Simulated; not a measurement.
# SiO2 under strain: ¹⁷O nuclear quadrupole resonance

Cell: a structure deposited in the COD, relaxed with PBE at fixed cell and then changed (z stretched by 3 %, ions relaxed).

```
CELL_PARAMETERS angstrom
4.77500 0.00000 0.00000
-2.38750 4.13527 0.00000
0.00000 0.00000 5.46374
ATOMIC_POSITIONS crystal
Si 0.45950 0.00000 0.83333
Si 0.00000 0.45950 0.16667
Si 0.54050 0.54050 0.50000
O 0.40521 0.28636 0.72736
O 0.28636 0.40521 0.27264
O 0.71364 0.11885 0.06069
O 0.59479 0.88115 0.60597
O 0.88115 0.59479 0.39403
O 0.11885 0.71364 0.93931
```

Sites (sets of like atoms) are named by element and the number of their first atom in this list.

Computed with an electronic-structure code: DFT, PBE, plane waves and PAW, scalar-relativistic, 420 eV cutoff, Γ-centred 7×7×6 k-points, Fermi–Dirac smearing 0.02 eV.

¹⁷O: I = 5/2, Q = -25.58 mb (year-2017 value). Static lattice, zero field.

**Question.** At which frequencies do the ¹⁷O NQR lines lie?

**Answer.** For I = 5/2 and η = 0 the lines are 3|C_Q|/20 and twice that; η pulls their ratio below 2.

```
site             atoms  V_zz (10²¹ V/m²)  C_Q (MHz)     η  line frequencies (MHz)
   O  4, 5, 6, 7, 8, 9              8.99      -5.56  0.30             0.910, 1.64
```

At O V_zz runs parallel to the line that joins its two neighbours (within 2°).

Run time: the run behind this (9 atoms in its input) took 9.1 s of wall time on 4 threads of Intel Xeon Platinum 8488C (Sapphire Rapids), with a peak memory of 0.53 GiB. The command was `dft run input.yaml --threads 4 --pin off --max-ram 8192MiB --backend cpu --events-out ev --progress --plain --runs-dir out`. The host was shared, and the program was a development build.
